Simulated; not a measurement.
Molecular dynamics on a 1×1×1 supercell (4 atoms) of BaSrO₂ (ordering on rocksalt), relaxed with r2SCAN. Forces come from PBEsol in a plane-wave code: a Langevin thermostat at fixed volume, 1300 K, steps of 3 fs. Spin polarisation is off, nuclei are classical, and the run is far too short for thermal averages. The structure comes from a prototype and may be hypothetical.

```yaml
crystal:
  lattice:
    - [1.8879223864, 1.089992498, 6.2066652774]
    - [-1.8879223864, 1.089992498, 6.2066652774]
    - [0.0, -2.179984996, 6.2066652774]
  atoms:
    - { symbol: Sr, position: [1.0, 0.0, 0.0] }
    - { symbol: Ba, position: [0.5, 0.5, 0.5] }
    - { symbol: O, position: [0.2551846626, 0.2551846626, 0.2551846626] }
    - { symbol: O, position: [0.7448153374, 0.7448153374, 0.7448153374] }
kpoints:
  mp_grid: { grid: [4, 4, 4] }
hamiltonian:
  xc: pbesol
scf:
  occupations: { method: fermi_dirac, width: 0.112 }
md:
  ensemble: nvt_langevin
  temperature: 1300
  timestep: 3.0
  n_steps: 20
  initial_velocities: maxwell_boltzmann
  seed: 9118
```

Command: `dft run input.yaml --threads 4 --pin off --max-ram 3686MiB --backend cpu --events-out ev --progress --plain --runs-dir out`. It took 47 s on 4 threads of Arm Neoverse N1, on a shared host, load about 0.9 per core; peak host memory 0.45 GiB.

```tsv
step	t (fs)	T (K)	free energy F from step 0 (meV/atom)	kinetic energy (meV/atom)	largest force (eV/Å)
0	0	975	0.0	126.0	0.06
1	3	830	0.8	107.2	0.10
2	6	1003	3.2	129.7	0.23
3	9	868	7.0	112.2	0.37
4	12	616	11.0	79.6	0.50
5	15	557	15.1	72.1	0.61
6	18	685	19.8	88.5	0.73
7	21	557	24.6	72.0	0.85
8	24	632	28.8	81.7	0.95
9	27	532	32.3	68.7	1.05
10	30	776	35.1	100.3	1.13
11	33	548	37.6	70.8	1.20
12	36	425	40.8	54.9	1.25
13	39	485	45.7	62.7	1.31
14	42	469	52.0	60.6	1.36
15	45	593	59.5	76.7	1.40
16	48	576	67.3	74.5	1.44
17	51	528	74.2	68.3	1.44
18	54	577	82.8	74.6	1.45
19	57	440	92.0	56.9	1.49
20	60	712	99.2	92.0	1.55
```

The temperature starts at 975 K, is lowest at step 12 (425 K, 36 fs) and ends at 712 K. The thermostat hasn't had time to restore it. The atoms start on their lattice sites with kinetic energy alone, so much of it first passes into potential energy. The first value is 3/4 of the setting, since velocities are drawn without the motion of the centre of mass and T is counted over all atoms. By the last step the atoms have moved 0.21 Å in the root mean square, the drift of the whole cell taken out, 0.25 Å at most.

Positions (Å) and forces (eV/Å) at step 20:
```
Sr   1.843   1.217   6.291    -0.074  -1.152  -0.552
Ba  -0.200   0.019   9.193     0.186  -0.309   1.504
O   -0.088  -0.213   5.030     0.071   0.963  -1.009
O   -0.041  -0.179  14.024    -0.184   0.498   0.057
```
